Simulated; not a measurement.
## H started in the widest void in zincblende AlP, 65 atoms, charge −1

All numbers come from an electronic-structure code (PAW, plane waves, no spin–orbit coupling) at the single k point (¼, ¼, ¼) without its symmetry partners. The atoms were relaxed with PBEsol in a fixed cell; other functionals are single points on those atoms unless said otherwise. The valence top and gap of the host come from its small cell on a dense mesh, with the band extrema sought between the mesh points, lined up by the mean potential, PBEsol gap 1.45 eV, HSE06 gap 2.28 eV, r²SCAN gap 1.92 eV. The charge correction uses an assumed dielectric constant of 9.8.

Cell: a = 10.940 Å, b = 10.940 Å, c = 10.940 Å, α = 90.00°, β = 90.00°, γ = 90.00°.

Nearest atoms after relaxation, from the placed atom (for vacancies from the middle of the vacant sites): Al at 1.89 Å, Al at 2.25 Å, Al at 2.28 Å, Al at 2.28 Å, P at 2.78 Å, P at 2.78 Å, P at 2.78 Å, P at 2.83 Å.

Chemical potentials μ are those of reference phases of the elements at zero temperature by the same functional (the usual solids, diamond for C, grey Sn, and the molecules H2, N2, O2, F2, Cl2, Br2 and S8).

```
functional  E(defect) − E(host) − Σ nμ + q·E_VBM (eV)  monopole (eV)  alignment (eV)  formation energy at E_F = VBM (eV)  moment (μB)  wall time, shared host
    PBEsol                                       1.93           0.19           -0.04                                2.08  0 (no spin)       31 s (relaxation)
     HSE06                                       2.69           0.19           -0.04                                2.84  0 (no spin)                    71 s
    r²SCAN                                       2.44           0.19           -0.04                                2.59  0 (no spin)                    17 s
```

(1) How does the monopole term follow by hand for this cubic cell?

HSE06 one-electron levels near the gap (the ten most localised at most), from the host's valence top, not corrected for the charge's images:

```tsv
level (eV)	spin	filling	atoms sharing it	element of the atom with most weight
-0.20	both	2.00	49.3	spread
-0.19	both	2.00	49.1	spread
-0.02	both	2.00	10.1	H
```

r²SCAN one-electron levels near the gap (the ten most localised at most), from the host's valence top, not corrected for the charge's images:

```tsv
level (eV)	spin	filling	atoms sharing it	element of the atom with most weight
-0.18	both	2.00	48.8	spread
-0.18	both	2.00	49.0	spread
-0.01	both	2.00	9.9	H
```

All elements are taken at their own reference at once; growth conditions shift these energies, within the limits that competing phases set.

One k point and a cell of this size can leave errors of several tenths of an eV in such numbers.

Answers

(1) q²·α·e²/(4πε₀)/(2εL) with the Madelung constant α = 2.837 and e²/4πε₀ = 14.40 eV·Å: 1 × 2.837 × 14.40 / (2 × 9.8 × 10.940) = 0.19 eV.

Wall times: r2SCAN single point (7 runs), 0.7 to 41 s each on 7 to 8 threads, plus one NVIDIA GB200 or GB300 GPU for 4 of the runs; PBEsol relaxation (65 atoms), 4.8 s on one NVIDIA GB200 GPU, with 8 threads; PBEsol single point (6 runs), 0.7 to 21 s each on 7 to 8 threads, plus one NVIDIA GB300 GPU for 3 of the runs; HSE06 single point (7 runs), 2.8 s to 16 min each on 7 to 8 threads, plus one NVIDIA GB200 or GB300 GPU for 4 of the runs. They ran on 7 to 8 threads of Arm Neoverse V2 (where recorded), plus one NVIDIA GB200 or GB300 GPU for 12 of the runs. Launch command of the longest: `dft run in.yaml --threads 8 --pin off --max-ram 118750MiB --runs-dir r --events-out ev --progress --plain --backend cuda --devices 0,`. This isn't a like-for-like benchmark. Some machines were shared, and the program was a development build.
